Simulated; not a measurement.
Two states of BaFePF

```
Ba Fe P F
1.0
     4.19610   -0.15228    0.15677
    -0.15228    4.23191    0.08379
     0.35652    0.19054    9.36203
Ba Fe P F
2 2 2 2
Direct
  0.23395 0.24687 0.33775
  0.75779 0.73063 0.66812
  0.25178 0.74010 0.99508
  0.74648 0.24799 0.00624
  0.75883 0.76281 0.13904
  0.25713 0.23758 0.85205
  0.25969 0.74931 0.49996
  0.74885 0.24482 0.49292
```

Single point with PBE, with U_eff = 4.95 eV on Fe d (all-electron-ortho-atomic projectors). Cutoff 420 eV, PAW datasets, 4×4×2 (shifted by 0.5, 0, 0 steps) k mesh, fermi-dirac filling (width 0.1 eV).

State A: Fe3 down, Fe4 up (collinear spin). State B: Fe3 up, Fe4 up (collinear spin).

Problem. Which state is lower, and how do they differ?

Solution. State A is lower by 49.2 meV an atom at zero smearing; in free energy at this smearing B lies +48.2 meV an atom from A.

```tsv
state	free energy (meV/atom)	largest moment in a small sphere (μB)	net moment (μB/cell)	gap on mesh (eV)	pressure (GPa)	largest force (eV/Å)
A	0.0	3.28	0.00	1.49	2.3	0.95
B	48.2	3.42	7.96	0.47	3.4	1.08
```

Origin: a cell with some sites substituted, so it need not be a known compound. Caveats: an odd or shifted mesh can miss the band edges, so this level's true gap may be smaller; gaps of Fe, Co and Ni magnets come out low on these datasets.

Of two timed runs behind this (inputs of 8 atoms), the shorter needed 58 s of wall time and the longer 2.4 min, on one thread (processor not recorded). Launch command: `dft run input.yaml --threads 1 --pin off --max-ram 2560MiB --backend cpu --events-out ev --progress --plain --runs-dir out`. The program was a development build.
